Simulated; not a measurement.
Level of theory: DFT PBE, scalar-relativistic, plane waves, PAW. All cells share a 420 eV cutoff and Γ-centred k meshes spaced at most about 0.3 Å⁻¹ (about 0.25 or finer for metals, 2π included). Spin is collinear in cells that carry moments; the others ran without spin or lost their moments.

Temperature and zero-point effects are left out.

Compare these two cells of Sc₃BN₂, each relaxed at this level.

1. (no moments)

Space group P6/mmm (No. 191). a = 4.576 Å, b = 4.576 Å, c = 4.336 Å, α = 90.00°, β = 90.00°, γ = 120.00°
```tsv
atom	site	symmetry	x	y	z
Sc	2d	-6m2	0.3333	0.6667	0.5000
Sc	1a	6/mmm	0.0000	0.0000	0.0000
B	1b	6/mmm	0.0000	0.0000	0.5000
N	2c	-6m2	0.3333	0.6667	0.0000
```

2. (parallel moments up to 0.5 μB)

Space group P4/mmm (No. 123). a = 4.178 Å, b = 4.178 Å, c = 6.298 Å, α = 90.00°, β = 90.00°, γ = 90.00°
```json
{"atom": "Sc", "site": "1d", "symmetry": "4/mmm", "x": "0.5000", "y": "0.5000", "z": "0.5000"}
{"atom": "Sc", "site": "1b", "symmetry": "4/mmm", "x": "0.0000", "y": "0.0000", "z": "0.5000"}
{"atom": "Sc", "site": "1c", "symmetry": "4/mmm", "x": "0.5000", "y": "0.5000", "z": "0.0000"}
{"atom": "B", "site": "1a", "symmetry": "4/mmm", "x": "0.0000", "y": "0.0000", "z": "0.0000"}
{"atom": "N", "site": "2e", "symmetry": "mmm.", "x": "0.0000", "y": "0.5000", "z": "0.5000"}
```

**Question.** Which would you expect to be lower, and how large is the difference?

**Answer.** Cell 2 is lower, by 54 meV/atom. Cell 1 has space group P6/mmm (No. 191), 13.1 Å³/atom and no gap on its mesh; cell 2 has space group P4/mmm (No. 123), 18.3 Å³/atom and no gap. Counting B or N atoms around Sc (for each partner element, those within 1.25 times its shortest distance or 1.15 times the sum of covalent radii, where it is the nearest in units of that sum or under 1.3; a plus sign parts groups by distance over the sum of covalent radii; a slash parts the counts of unlike sites), cell 1 has Sc 2+3/2+6 and cell 2 has Sc 4/4+2. Their magnetic states differ too, which can make part of the margin. The lower one is the more open, so pressure narrows the difference. Both come from invented guesses. The lowest form computed isn't among them: it has space group P6/mmm (No. 191), 14.1 Å³/atom and lies 0.47 eV/atom below the best shown.

The magnetic state reached may not be the lowest. Cells relaxed within their symmetry can be saddle points. Some types were kept out of the candidates beforehand, so the set may lack a known form.
